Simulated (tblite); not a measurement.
## MgO: one setting at a time in tblite

Simulated with tblite 0.8.0. This is a test of settings. The cell was built from a prototype and was relaxed with r2SCAN in plane waves (unnamed code). Not every such cell is a known phase. All runs are without spin polarisation.

Space group P6_3/mmc (No. 194), hexagonal; conventional cell a = 2.923 Å, c = 5.092 Å, 9.42 Å³ an atom. Mg has 6 O at 2.11 Å; O has 6 Mg at 2.11 Å.

The base run uses GFN1-xTB on a cluster of 128 atoms.

```python
import json
from ase import Atoms
from ase.build import make_supercell
from ase.units import Bohr, GPa, Hartree
from tblite.interface import Calculator

atoms = Atoms(['Mg', 'Mg', 'O', 'O'],
              cell=[[2.9230553, 0.0, 0.0], [-1.46152765, 2.53144014, 0.0], [0.0, 0.0, 5.09210165]],
              scaled_positions=[[0.0, 0.0, 0.0], [0.0, 0.0, 0.5], [0.333333333, 0.666666667, 0.25], [0.666666667, 0.333333333, 0.75]],
              pbc=True)
cluster = make_supercell(atoms, [[4, 0, 0], [0, 4, 0], [0, 0, 2]])
calc = Calculator('GFN1-xTB', cluster.numbers, cluster.positions / Bohr, lattice=cluster.cell[:] / Bohr, periodic=cluster.pbc)
calc.set('temperature', 0.02 / Hartree)
calc.set('max-iter', 150)
res = calc.singlepoint()
levels = res.get('orbital-energies') * Hartree
nv = round(res.get('orbital-occupations').sum() / 2)
cells = len(cluster) // len(atoms)
out = {'energy_per_cell': res.get('energy') * Hartree / cells, 'homo': levels[nv - 1], 'lumo': levels[nv],
       'stress': (-res.get('virial') * Hartree / cluster.get_volume() / GPa).tolist(), 'charges': res.get('charges')[:len(atoms)].tolist(), 'electrons': 2 * nv / cells}
json.dump(out, open('results.json', 'w'))
for key, value in out.items():
    print(key, value)
```

Command: `python run.py`. It took 7.9 s on 1 thread of Arm Neoverse V2, with other jobs on the host, peak memory 0.13 GiB.

It converged with a level spacing of 0.03 eV, too small to call a gap and a pressure of 19.90 GPa (positive in compression). xTB was fitted to molecules, so gaps, charges and pressures of solids can be far off.

Each further run moved one setting: mixer-damping (damping of the charge mixer); accuracy (scale of the thresholds); method (Hamiltonian); max-iter (limit on cycles); cluster (size of the cluster in conventional cells). Changes are from the base run, which isn't itself converged in every setting; energies of another Hamiltonian, functional, basis or charge aren't compared, and those at a high electronic temperature are mostly its entropy term.

```tsv
setting	how it ended	gap change (eV)	energy change (meV/atom)	pressure change (GPa)	time (s)
mixer-damping = 0.1	converged	0.00	0.0	0.00	8.1
accuracy = 10.0	converged	0.00	0.0	0.00	7
method = IPEA1-xTB	converged	-0.03	–	-3.94	9.2
max-iter = 2 (poor on purpose)	not converged	–	–	–	6.7
cluster = 1x1x1 (poor on purpose)	not converged	–	–	–	0.86
```

mixer-damping = 0.1 changes nothing that matters here. accuracy = 10.0 changes nothing that matters here. With max-iter = 2 the cycle ended unconverged. With cluster = 1x1x1 the cycle ended unconverged.

The end of the log, shortened, for max-iter = 2:

```
------------------------------------------------------------
  cycle        total energy    energy error   density error
------------------------------------------------------------
      1     -322.9482048146  -3.2270939E+02   1.4097841E+00
      2     -347.3175295077  -2.4369325E+01   5.2022354E-01
------------------------------------------------------------
 total:                                   6.022 sec
tblite.exceptions.TBLiteRuntimeError: SCF not converged in 2 cycles
```
